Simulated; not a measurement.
Theory: DFT PBE, scalar-relativistic, plane waves, PAW. Settings: cutoff 420 eV, Γ-centred meshes spaced at most about 0.3 Å⁻¹, and about 0.25 Å⁻¹ or finer for metals (2π included), Gaussian smearing. No spin polarisation.

Temperature and zero-point effects are left out.

Two relaxed structures of Cr2Si6Mo:

A. Space group C222 (No. 21), orthorhombic, a = 4.505 Å, b = 7.755 Å, c = 6.442 Å. Cr has 10 Si at 2.46–2.61 Å, 2 Cr at 3.10 Å and 2 Mo at 3.11 Å; Si on a site of symmetry 1 has 5 Si at 2.46–2.65 Å, 4 Cr at 2.46–2.61 Å, 1 Mo at 2.55 Å and 4 Si at 3.03–3.13 Å; around Si on a site of symmetry 2 lie 2 Cr at 2.52 Å, 5 Si at 2.53–2.60 Å, 3 Mo at 2.59–2.60 Å and 4 Si at 3.13 Å; Mo has 10 Si at 2.55–2.60 Å and 4 Cr at 3.11 Å.

B. Space group Fmmm (No. 69), orthorhombic, a = 4.436 Å, b = 7.665 Å, c = 13.280 Å. Cr is surrounded by 10 Si at 2.51–2.58 Å, 2 Cr at 3.12 Å and 2 Mo at 3.14 Å; Si on a site of symmetry m has 4 Cr at 2.51–2.58 Å, 5 Si at 2.51–2.61 Å, 1 Mo at 2.58 Å and 4 Si at 3.08–3.16 Å; around Si on a site of symmetry m2m lie 5 Si at 2.50–2.61 Å, 3 Mo at 2.55–2.58 Å, 2 Cr at 2.55 Å and 4 Si at 3.16 Å; around Mo lie 10 Si at 2.55–2.58 Å and 4 Cr at 3.14 Å.

**Question.** Which is lower in energy, and by how much?

**Answer.** B is lower, by 12 meV/atom. A has space group C222 (No. 21), 12.5 Å³/atom and a gap of 0.24 eV on its mesh; B has space group Fmmm (No. 69), 12.5 Å³/atom and no gap. A and B both hold Si–Si bonds in all directions. Both come from invented guesses. Shaken at random and relaxed again, A came back. Shaken at random and relaxed again, B came back. Checks on A: no imaginary mode on a 2×2×1 q mesh. Checks on B: no imaginary mode on a 2×2×2 q mesh.

For metals, differences of a few meV/atom aren't resolved. Kohn–Sham gaps at this level usually fall short of measured ones.
